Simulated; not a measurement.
# SnS: short molecular dynamics of a 16-atom cell

How do the atoms of SnS (rocksalt) move when started on their sites? Runs: PBE, 20 steps of 1.5 fs under a Langevin thermostat at 800 K; PBEsol, 20 steps of 2 fs under a Langevin thermostat at 1700 K. The cell is a 2×2×2 supercell of the structure relaxed with r2SCAN.

Program: an electronic-structure code. Level of theory: DFT, plane waves, PAW, no spin polarisation. These are calculated values, not measurements.

## (1) The system as given

The cell holds 16 atoms (S8Sn8): a = 8.213 Å, b = 8.213 Å, c = 8.213 Å, α = 60.00°, β = 60.00°, γ = 60.00°.

Coordinates:

```xyz
16
Lattice="0.0000 5.8071 5.8071 5.8071 0.0000 5.8071 5.8071 5.8071 0.0000" Properties=species:S:1:pos:R:3 pbc="T T T"
Sn    0.0000    0.0000    0.0000
S     2.9036    2.9036    2.9036
Sn    2.9036    2.9036    0.0000
S     5.8071    5.8071    2.9036
Sn    2.9036    0.0000    2.9036
S     5.8071    2.9036    5.8071
Sn    5.8071    2.9036    2.9036
S     8.7107    5.8071    5.8071
Sn    0.0000    2.9036    2.9036
S     2.9036    5.8071    5.8071
Sn    2.9036    5.8071    2.9036
S     5.8071    8.7107    5.8071
Sn    2.9036    2.9036    5.8071
S     5.8071    5.8071    8.7107
Sn    5.8071    5.8071    5.8071
S     8.7107    8.7107    8.7107
```

## (2) Run 1: PBE

input.yaml reads:

```yaml
crystal:
  lattice:
    - [0.0, 5.8071304077, 5.8071304077]
    - [5.8071304077, 0.0, 5.8071304077]
    - [5.8071304077, 5.8071304077, 0.0]
  atoms:
    - { symbol: Sn, position: [0.0, 0.0, 0.0] }
    - { symbol: S, position: [0.25, 0.25, 0.25] }
    - { symbol: Sn, position: [0.0, 0.0, 0.5] }
    - { symbol: S, position: [0.25, 0.25, 0.75] }
    - { symbol: Sn, position: [0.0, 0.5, 0.0] }
    - { symbol: S, position: [0.25, 0.75, 0.25] }
    - { symbol: Sn, position: [0.0, 0.5, 0.5] }
    - { symbol: S, position: [0.25, 0.75, 0.75] }
    - { symbol: Sn, position: [0.5, 0.0, 0.0] }
    - { symbol: S, position: [0.75, 0.25, 0.25] }
    - { symbol: Sn, position: [0.5, 0.0, 0.5] }
    - { symbol: S, position: [0.75, 0.25, 0.75] }
    - { symbol: Sn, position: [0.5, 0.5, 0.0] }
    - { symbol: S, position: [0.75, 0.75, 0.25] }
    - { symbol: Sn, position: [0.5, 0.5, 0.5] }
    - { symbol: S, position: [0.75, 0.75, 0.75] }
kpoints:
  mp_grid: { grid: [2, 2, 2] }
hamiltonian:
  xc: pbe
scf:
  occupations: { method: fermi_dirac, width: 0.069 }
md:
  ensemble: nvt_langevin
  temperature: 800
  timestep: 1.5
  n_steps: 20
  initial_velocities: maxwell_boltzmann
  seed: 9883
```

The run is started by

```console
$ dft run input.yaml --threads 4 --pin off --max-ram 3686MiB --backend cpu --events-out ev --progress --plain --runs-dir out
```

What it wrote, cut to the lines that bear on the results:

```text
Warning: md: disabling space-group detection — thermal motion breaks the input geometry's symmetry, so no spatial operation reduces the k-mesh or symmetrises the density; time reversal is kept, so that k and −k are solved as one point where they differ and the mesh holds both, and exact [...]
Warning: RAYON_NUM_THREADS=4 ignored (pool sized by the plan → 4); use --threads N
[...]
Pseudopotentials: kind: paw
Pseudopotential: Sn, paw, valence charge 14, recommended cutoff 420 eV (normal), Sn.paw
Pseudopotential: S, paw, valence charge 6, recommended cutoff 420 eV (normal), S.paw
Functional definition: PBE
[...]
Crystal: 16 atoms, lattice volume = 391.665 Å³
Basis set: ecut = 420 eV, 7727 PW (Γ), exchange–correlation on 120×120×120 points (8 copies of the dense FFT grid, shifted against one another)
Bands: 96, of which v1, the nominal top of the filled ones, is band 80 counted from 1 (79 counted from 0)
Symmetry: 1 space group operations
k-points: 8
[...]
SCF iter   1: F=—  HF=-55417.119765 eV  |F-HF|=—  |Δ(HF+E_count)|=         —  Δρ=2.87e-3  dr2=4.84e-2  ethr=1.77e-3  ⟨swp⟩=6.6  Hψ=2937  notcnv=0
[...]
md step     0: t =     0.00 fs  T =   750.0 K  F+E_penalty+E_count = -55417.10490030 eV  E_kin = 1.551120 eV  (8 SCF iters)
[...]
md step     6: t =     9.00 fs  T =   634.8 K  F+E_penalty+E_count = -55417.05608600 eV  E_kin = 1.312828 eV  (5 SCF iters)
[...]
md step     7: t =    10.50 fs  T =   619.9 K  F+E_penalty+E_count = -55417.04087942 eV  E_kin = 1.282009 eV  (4 SCF iters)
SCF iter   1: F=—  HF=-55417.023384 eV  |F-HF|=—  |Δ(HF+E_count)|=         —  Δρ=4.15e-5  dr2=5.69e-6  ethr=3.78e-8  ⟨swp⟩=4.4  Hψ=2507  notcnv=0  defer=20
[...]
```

## (3) More of the same log: nvt_langevin at 800 K

Output, continued, cut to the lines that bear on the results:

```text
SCF iter   2: F=—  HF=-55417.023344 eV  |F-HF|=—  |Δ(HF+E_count)|=   3.96e-5  Δρ=1.78e-5  dr2=9.76e-7  ethr=3.56e-9  ⟨swp⟩=2.8  Hψ=1492  notcnv=0  defer=16
[...]
md step     8: t =    12.00 fs  T =   663.5 K  F+E_penalty+E_count = -55417.02334458 eV  E_kin = 1.372193 eV  (4 SCF iters)
[...]
md step    11: t =    16.50 fs  T =   530.9 K  F+E_penalty+E_count = -55416.96215252 eV  E_kin = 1.098033 eV  (5 SCF iters)
[...]
md step    14: t =    21.00 fs  T =   644.5 K  F+E_penalty+E_count = -55416.88961594 eV  E_kin = 1.332831 eV  (4 SCF iters)
[...]
md step    17: t =    25.50 fs  T =   551.7 K  F+E_penalty+E_count = -55416.80285129 eV  E_kin = 1.140907 eV  (5 SCF iters)
[...]
md step    19: t =    28.50 fs  T =   491.1 K  F+E_penalty+E_count = -55416.73679745 eV  E_kin = 1.015636 eV  (4 SCF iters)
[...]
md step    20: t =    30.00 fs  T =   531.4 K  F+E_penalty+E_count = -55416.70183821 eV  E_kin = 1.099046 eV  (6 SCF iters)
SCF converged after 6 iterations
Free energy (F): -55416.701838 eV
[...]
E sigma→0 (E₀):  -55416.696775 eV
Entropy (-TS):   -0.010126 eV (-0.633 meV/atom)
Fermi energy:    8.865869 eV
[...]
--- Forces (eV/Å), atoms counted from 1 ---
  atom   1  Sn    -0.26856383     0.03403376    -0.17016409
  atom   2  S     -0.16638550     0.00579375    -0.22051117
  atom   3  Sn     0.09294640     0.36106889    -0.06366931
  atom   4  S      0.62671335     0.54832254    -0.38998343
  atom   5  Sn     0.51592450    -0.11549417    -0.09702617
  atom   6  S     -0.13565184     0.42619840     0.29625183
  atom   7  Sn     0.02508030    -0.45093995     0.03318073
  atom   8  S      0.01824249    -0.11351968     0.04915822
[...]
--- MD trajectory: 20 steps, t = 0.0 → 30.0 fs ---
  final state: T = 531.4 K   F+E_penalty+E_count = -55416.70183821 eV   E_kin = 1.099046 eV
```

It took 2.2 min on 4 threads of Intel Xeon at 2.50GHz (Skylake/Cascade Lake), shared host; peak memory 1.4 GiB.

## (4) The trajectory

One step in 2; energies are changes from step 0; msd is the mean square displacement from the start, the centre of mass held:

| time (fs) | T (K) | potential energy change (meV/atom) | msd S (Å²) | msd Sn (Å²) |
| --- | --- | --- | --- | --- |
| 0.0 | 750 | 0.0 | 0.000 | 0.000 |
| 3.0 | 713 | 0.4 | 0.000 | 0.000 |
| 6.0 | 672 | 1.5 | 0.001 | 0.001 |
| 9.0 | 635 | 3.1 | 0.003 | 0.001 |
| 12.0 | 663 | 5.1 | 0.005 | 0.002 |
| 15.0 | 607 | 7.6 | 0.007 | 0.004 |
| 18.0 | 562 | 10.3 | 0.010 | 0.005 |
| 21.0 | 644 | 13.5 | 0.013 | 0.007 |
| 24.0 | 617 | 17.0 | 0.015 | 0.009 |
| 27.0 | 520 | 20.9 | 0.019 | 0.012 |
| 30.0 | 531 | 25.2 | 0.022 | 0.014 |

time (fs), T (K) and a bar:
```
      0.0        750 ##############################
      1.5        704 #########################
      3.0        713 ##########################
      4.5        689 #######################
      6.0        672 #####################
      7.5        635 #################
      9.0        635 #################
     10.5        620 ###############
     12.0        663 ####################
     13.5        645 ##################
     15.0        607 #############
     16.5        531 #####
     18.0        562 ########
     19.5        568 #########
     21.0        644 ##################
     22.5        631 ################
     24.0        617 ###############
     25.5        552 #######
     27.0        520 ###
     28.5        491 
     30.0        531 #####
```

Pair distribution over the second half of the run:

| r (Å) | g Sn–S |
| --- | --- |
| 0.68 | 0.00 |
| 0.84 | 0.00 |
| 1.00 | 0.00 |
| 1.16 | 0.00 |
| 1.32 | 0.00 |
| 1.48 | 0.00 |
| 1.64 | 0.00 |
| 1.80 | 0.00 |
| 1.96 | 0.00 |
| 2.12 | 0.00 |
| 2.28 | 0.00 |
| 2.44 | 0.00 |
| 2.60 | 0.45 |
| 2.76 | 4.33 |
| 2.92 | 9.70 |
| 3.08 | 2.83 |
| 3.24 | 0.06 |

First peaks of g(r) (not always the tallest), and, where a minimum follows, the mean number of second-named atoms round a first-named one up to the next minimum:

| pair | peak (Å) | height | minimum (Å) | neighbours |
| --- | --- | --- | --- | --- |
| Sn–S | 2.92 | 9.7 | - | - |

## (5) Frames from the trajectory

Positions (Å) and forces (eV/Å):

```xyz
16
Lattice="0.000 5.807 5.807 5.807 0.000 5.807 5.807 5.807 0.000" Properties=species:S:1:pos:R:3:forces:R:3 pbc="T T T" time_fs=4.5 T=689 dE=0.0136
Sn    0.010    0.008   -0.007   -0.040   -0.021   -0.044
S     2.908    2.916    2.930   -0.048   -0.041   -0.079
Sn    2.891    2.886    0.002    0.029    0.066   -0.026
S     5.767    5.774    2.928    0.119    0.090   -0.073
Sn    2.897   -0.006    2.912    0.086   -0.021    0.000
S     5.815    2.907    5.823   -0.059    0.028   -0.007
Sn    5.813    2.915    2.911    0.006   -0.055   -0.015
S     8.693    5.806    5.804    0.051   -0.021   -0.034
Sn    0.013    2.908    2.903   -0.038    0.059    0.001
S     2.911    5.803    5.789   -0.068   -0.005    0.058
Sn    2.933    5.800    2.896   -0.089    0.015   -0.010
S     5.788    8.732    5.825    0.044   -0.030   -0.033
Sn    2.880    2.913    5.801    0.047   -0.028    0.025
S     5.805    5.808    8.701   -0.085   -0.081    0.087
Sn    5.808    5.812    5.798    0.017   -0.014    0.056
S     8.702    8.707    8.698    0.027    0.058    0.095
16
Lattice="0.000 5.807 5.807 5.807 0.000 5.807 5.807 5.807 0.000" Properties=species:S:1:pos:R:3:forces:R:3 pbc="T T T" time_fs=10.5 T=620 dE=0.0640
Sn    0.030    0.014   -0.026   -0.095   -0.041   -0.092
S     2.910    2.936    2.948   -0.095   -0.087   -0.144
Sn    2.876    2.863    0.002    0.068    0.149   -0.054
S     5.722    5.723    2.958    0.269    0.244   -0.141
Sn    2.883   -0.008    2.927    0.203   -0.050   -0.018
S     5.817    2.902    5.836   -0.091    0.097    0.008
Sn    5.821    2.928    2.917   -0.001   -0.142   -0.034
S     8.686    5.796    5.793    0.084   -0.027   -0.044
Sn    0.025    2.912    2.897   -0.079    0.142   -0.003
S     2.928    5.798    5.774   -0.141   -0.027    0.085
Sn    2.965    5.792    2.885   -0.223    0.029   -0.020
S     5.776    8.762    5.848    0.063   -0.094   -0.093
Sn    2.852    2.924    5.792    0.107   -0.054    0.053
S     5.794    5.815    8.702   -0.150   -0.211    0.156
Sn    5.814    5.819    5.782    0.023   -0.040    0.142
S     8.693    8.709    8.678    0.058    0.112    0.200
16
Lattice="0.000 5.807 5.807 5.807 0.000 5.807 5.807 5.807 0.000" Properties=species:S:1:pos:R:3:forces:R:3 pbc="T T T" time_fs=15.0 T=607 dE=0.1217
Sn    0.046    0.015   -0.042   -0.141   -0.030   -0.123
S     2.912    2.947    2.948   -0.125   -0.099   -0.167
Sn    2.867    2.844    0.002    0.078    0.216   -0.072
S     5.697    5.691    2.983    0.368    0.354   -0.209
Sn    2.870   -0.006    2.937    0.279   -0.078   -0.035
S     5.827    2.892    5.835   -0.107    0.164    0.062
Sn    5.829    2.933    2.917   -0.005   -0.206   -0.031
S     8.690    5.782    5.783    0.068   -0.014   -0.029
Sn    0.035    2.916    2.889   -0.110    0.197   -0.027
S     2.935    5.791    5.769   -0.158   -0.044    0.080
Sn    2.984    5.789    2.879   -0.325    0.038   -0.039
S     5.774    8.783    5.873    0.080   -0.159   -0.171
Sn    2.829    2.931    5.785    0.160   -0.073    0.075
S     5.784    5.823    8.703   -0.163   -0.308    0.198
Sn    5.818    5.829    5.762    0.030   -0.077    0.226
S     8.689    8.717    8.658    0.073    0.120    0.262
16
Lattice="0.000 5.807 5.807 5.807 0.000 5.807 5.807 5.807 0.000" Properties=species:S:1:pos:R:3:forces:R:3 pbc="T T T" time_fs=19.5 T=568 dE=0.1892
Sn    0.060    0.012   -0.060   -0.183   -0.005   -0.139
S     2.918    2.949    2.946   -0.158   -0.078   -0.192
Sn    2.862    2.830    0.002    0.075    0.268   -0.070
S     5.678    5.674    3.004    0.474    0.412   -0.265
Sn    2.858   -0.007    2.950    0.345   -0.089   -0.055
S     5.840    2.877    5.830   -0.125    0.235    0.133
Sn    5.836    2.938    2.917   -0.012   -0.261   -0.015
S     8.694    5.763    5.779    0.047   -0.018   -0.020
Sn    0.047    2.918    2.884   -0.130    0.240   -0.065
S     2.939    5.771    5.766   -0.166   -0.028    0.079
Sn    3.003    5.785    2.875   -0.438    0.039   -0.058
S     5.772    8.802    5.902    0.102   -0.225   -0.259
Sn    2.807    2.939    5.785    0.211   -0.097    0.077
S     5.778    5.832    8.708   -0.172   -0.382    0.215
Sn    5.821    5.837    5.747    0.042   -0.113    0.309
S     8.687    8.730    8.635    0.087    0.101    0.326
16
Lattice="0.000 5.807 5.807 5.807 0.000 5.807 5.807 5.807 0.000" Properties=species:S:1:pos:R:3:forces:R:3 pbc="T T T" time_fs=25.5 T=552 dE=0.3020
Sn    0.080    0.008   -0.082   -0.231    0.022   -0.163
S     2.915    2.947    2.936   -0.168   -0.023   -0.209
Sn    2.852    2.812   -0.001    0.079    0.321   -0.064
S     5.666    5.654    3.028    0.564    0.480   -0.331
Sn    2.836   -0.008    2.964    0.452   -0.102   -0.083
S     5.848    2.841    5.825   -0.128    0.358    0.225
Sn    5.839    2.947    2.917    0.002   -0.369    0.009
S     8.694    5.749    5.773    0.032   -0.075    0.015
Sn    0.066    2.923    2.882   -0.173    0.301   -0.119
S     2.949    5.733    5.770   -0.193    0.060    0.048
Sn    3.034    5.776    2.871   -0.614    0.054   -0.083
S     5.760    8.820    5.940    0.134   -0.323   -0.372
Sn    2.777    2.950    5.792    0.271   -0.143    0.072
S     5.763    5.842    8.723   -0.146   -0.468    0.202
Sn    5.828    5.844    5.727    0.045   -0.137    0.451
S     8.687    8.753    8.607    0.070    0.045    0.402
16
Lattice="0.000 5.807 5.807 5.807 0.000 5.807 5.807 5.807 0.000" Properties=species:S:1:pos:R:3:forces:R:3 pbc="T T T" time_fs=30.0 T=531 dE=0.4031
Sn    0.095    0.006   -0.097   -0.269    0.034   -0.170
S     2.909    2.951    2.931   -0.166    0.006   -0.221
Sn    2.841    2.800   -0.005    0.093    0.361   -0.064
S     5.662    5.636    3.046    0.627    0.548   -0.390
Sn    2.824   -0.007    2.971    0.516   -0.115   -0.097
S     5.854    2.819    5.819   -0.136    0.426    0.296
Sn    5.837    2.952    2.915    0.025   -0.451    0.033
S     8.696    5.739    5.765    0.018   -0.114    0.049
Sn    0.076    2.926    2.884   -0.198    0.338   -0.159
S     2.957    5.705    5.775   -0.210    0.133    0.015
Sn    3.057    5.770    2.869   -0.745    0.066   -0.105
S     5.751    8.827    5.967    0.163   -0.365   -0.463
Sn    2.761    2.956    5.795    0.294   -0.184    0.073
S     5.755    5.854    8.735   -0.129   -0.543    0.187
Sn    5.832    5.851    5.712    0.058   -0.150    0.562
S     8.684    8.772    8.589    0.058    0.010    0.453
```

## (6) Run 2: PBEsol

Edit input.yaml of step 2 so:

```diff
@@ -25,11 +25,11 @@
 hamiltonian:
-  xc: pbe
+  xc: pbesol
 scf:
-  occupations: { method: fermi_dirac, width: 0.069 }
+  occupations: { method: fermi_dirac, width: 0.146 }
 md:
   ensemble: nvt_langevin
-  temperature: 800
-  timestep: 1.5
+  temperature: 1700
+  timestep: 2.0
   n_steps: 20
   initial_velocities: maxwell_boltzmann
-  seed: 9883
+  seed: 5936
```

The run is started by

```console
$ dft run input.yaml --threads 4 --pin off --max-ram 3686MiB --backend cpu --events-out ev --progress --plain --runs-dir out
```

What it wrote, cut to the lines that bear on the results:

```text
Warning: md: disabling space-group detection — thermal motion breaks the input geometry's symmetry, so no spatial operation reduces the k-mesh or symmetrises the density; time reversal is kept, so that k and −k are solved as one point where they differ and the mesh holds both, and exact [...]
Warning: RAYON_NUM_THREADS=4 ignored (pool sized by the plan → 4); use --threads N
band count auto-derived: 98 (N_el = 160.0; filled up to band 80; 96 by the electrons, moments and atoms)
[...]
Pseudopotentials: kind: paw
Pseudopotential: Sn, paw, valence charge 14, recommended cutoff 420 eV (normal), Sn.paw
Pseudopotential: S, paw, valence charge 6, recommended cutoff 420 eV (normal), S.paw
Functional definition: PBEsol
[...]
Crystal: 16 atoms, lattice volume = 391.665 Å³
Basis set: ecut = 420 eV, 7727 PW (Γ), exchange–correlation on 120×120×120 points (8 copies of the dense FFT grid, shifted against one another)
Bands: 98, of which v1, the nominal top of the filled ones, is band 80 counted from 1 (79 counted from 0)
Symmetry: 1 space group operations
k-points: 8
[...]
SCF iter   1: F=—  HF=-54684.984255 eV  |F-HF|=—  |Δ(HF+E_count)|=         —  Δρ=7.03e-3  dr2=3.71e-1  ethr=1.77e-3  ⟨swp⟩=5.8  Hψ=2941  notcnv=0
[...]
md step     0: t =     0.00 fs  T =  1593.8 K  F+E_penalty+E_count = -54684.87116836 eV  E_kin = 3.296130 eV  (8 SCF iters)
[...]
md step     2: t =     4.00 fs  T =  1254.0 K  F+E_penalty+E_count = -54684.84396504 eV  E_kin = 2.593521 eV  (6 SCF iters)
[...]
md step     4: t =     8.00 fs  T =  1247.3 K  F+E_penalty+E_count = -54684.77177828 eV  E_kin = 2.579544 eV  (7 SCF iters)
[...]
md step     6: t =    12.00 fs  T =  1433.1 K  F+E_penalty+E_count = -54684.65167314 eV  E_kin = 2.963787 eV  (5 SCF iters)
[...]
md step     7: t =    14.00 fs  T =  1476.5 K  F+E_penalty+E_count = -54684.57206860 eV  E_kin = 3.053685 eV  (5 SCF iters)
[...]
md step     8: t =    16.00 fs  T =  1375.9 K  F+E_penalty+E_count = -54684.48379315 eV  E_kin = 2.845615 eV  (5 SCF iters)
SCF iter   1: F=—  HF=-54684.388602 eV  |F-HF|=—  |Δ(HF+E_count)|=         —  Δρ=7.93e-5  dr2=2.39e-5  ethr=1.69e-7  ⟨swp⟩=5.4  Hψ=3187  notcnv=0
```

## (7) The log goes on: nvt_langevin at 1700 K

The log, continued, cut to the lines that bear on the results:

```text
[...]
SCF iter   2: F=—  HF=-54684.388604 eV  |F-HF|=—  |Δ(HF+E_count)|=   1.59e-6  Δρ=4.04e-5  dr2=5.28e-6  ethr=1.50e-8  ⟨swp⟩=1.6  Hψ=966  notcnv=0
[...]
md step     9: t =    18.00 fs  T =  1385.5 K  F+E_penalty+E_count = -54684.38855981 eV  E_kin = 2.865457 eV  (5 SCF iters)
[...]
md step    12: t =    24.00 fs  T =  1271.8 K  F+E_penalty+E_count = -54684.09364254 eV  E_kin = 2.630334 eV  (5 SCF iters)
[...]
md step    15: t =    30.00 fs  T =  1088.6 K  F+E_penalty+E_count = -54683.80786075 eV  E_kin = 2.251376 eV  (5 SCF iters)
[...]
md step    18: t =    36.00 fs  T =  1126.5 K  F+E_penalty+E_count = -54683.50669743 eV  E_kin = 2.329834 eV  (5 SCF iters)
[...]
md step    19: t =    38.00 fs  T =  1150.4 K  F+E_penalty+E_count = -54683.40962005 eV  E_kin = 2.379138 eV  (6 SCF iters)
[...]
md step    20: t =    40.00 fs  T =  1149.3 K  F+E_penalty+E_count = -54683.32115859 eV  E_kin = 2.377009 eV  (7 SCF iters)
SCF converged after 7 iterations
Free energy (F): -54683.321159 eV
[...]
E sigma→0 (E₀):  -54683.237275 eV
Entropy (-TS):   -0.167766 eV (-10.485 meV/atom)
Fermi energy:    8.650229 eV
[...]
--- Forces (eV/Å), atoms counted from 1 ---
  atom   1  Sn    -0.11794432    -0.20841863    -0.43147378
  atom   2  S     -1.52214052     0.04275554     0.09652219
  atom   3  Sn    -0.08453540     0.26095902    -0.15747084
  atom   4  S     -1.76033094     0.31887535     0.42831924
  atom   5  Sn     1.40405936    -0.42977679    -0.19259114
  atom   6  S     -0.18057856    -0.43822455     1.48313329
  atom   7  Sn     0.59583390    -0.17018739    -0.98048005
  atom   8  S      0.16404425     0.21806653     0.34057525
[...]
--- MD trajectory: 20 steps, t = 0.0 → 40.0 fs ---
  final state: T = 1149.3 K   F+E_penalty+E_count = -54683.32115859 eV   E_kin = 2.377009 eV
```

Run time: 2.6 min. Hardware: 4 threads of Intel Xeon at 2.50GHz (Skylake/Cascade Lake), shared host; peak memory 1.4 GiB.

## (8) The trajectory

One step in 2; energies are changes from step 0; msd is the mean square displacement from the start, the centre of mass held:

| time (fs) | T (K) | potential energy change (meV/atom) | msd S (Å²) | msd Sn (Å²) |
| --- | --- | --- | --- | --- |
| 0.0 | 1594 | 0.0 | 0.000 | 0.000 |
| 4.0 | 1254 | 1.7 | 0.002 | 0.000 |
| 8.0 | 1247 | 6.2 | 0.008 | 0.001 |
| 12.0 | 1433 | 13.7 | 0.017 | 0.003 |
| 16.0 | 1376 | 24.2 | 0.030 | 0.005 |
| 20.0 | 1349 | 36.3 | 0.045 | 0.009 |
| 24.0 | 1272 | 48.6 | 0.062 | 0.012 |
| 28.0 | 1146 | 60.5 | 0.078 | 0.017 |
| 32.0 | 1150 | 72.8 | 0.093 | 0.021 |
| 36.0 | 1127 | 85.3 | 0.108 | 0.027 |
| 40.0 | 1149 | 96.9 | 0.123 | 0.032 |

time (fs), T (K) and a bar:
```
      0.0       1594 ##############################
      2.0       1474 #######################
      4.0       1254 ##########
      6.0       1283 ############
      8.0       1247 ##########
     10.0       1280 ############
     12.0       1433 #####################
     14.0       1477 #######################
     16.0       1376 #################
     18.0       1386 ##################
     20.0       1349 ################
     22.0       1305 #############
     24.0       1272 ###########
     26.0       1130 ###
     28.0       1146 ####
     30.0       1089 #
     32.0       1150 ####
     34.0       1072 
     36.0       1127 ###
     38.0       1150 #####
     40.0       1149 ####
```

Pair distribution over the second half of the run:

| r (Å) | g Sn–S |
| --- | --- |
| 0.68 | 0.00 |
| 0.84 | 0.00 |
| 1.00 | 0.00 |
| 1.16 | 0.00 |
| 1.32 | 0.00 |
| 1.48 | 0.00 |
| 1.64 | 0.00 |
| 1.80 | 0.00 |
| 1.96 | 0.00 |
| 2.12 | 0.00 |
| 2.28 | 0.00 |
| 2.44 | 0.64 |
| 2.60 | 1.81 |
| 2.76 | 3.57 |
| 2.92 | 7.77 |
| 3.08 | 1.87 |
| 3.24 | 1.66 |

First peaks of g(r) (not always the tallest), and, where a minimum follows, the mean number of second-named atoms round a first-named one up to the next minimum:

| pair | peak (Å) | height | minimum (Å) | neighbours |
| --- | --- | --- | --- | --- |
| Sn–S | 2.92 | 7.8 | - | - |

[end of part 1 of 2]
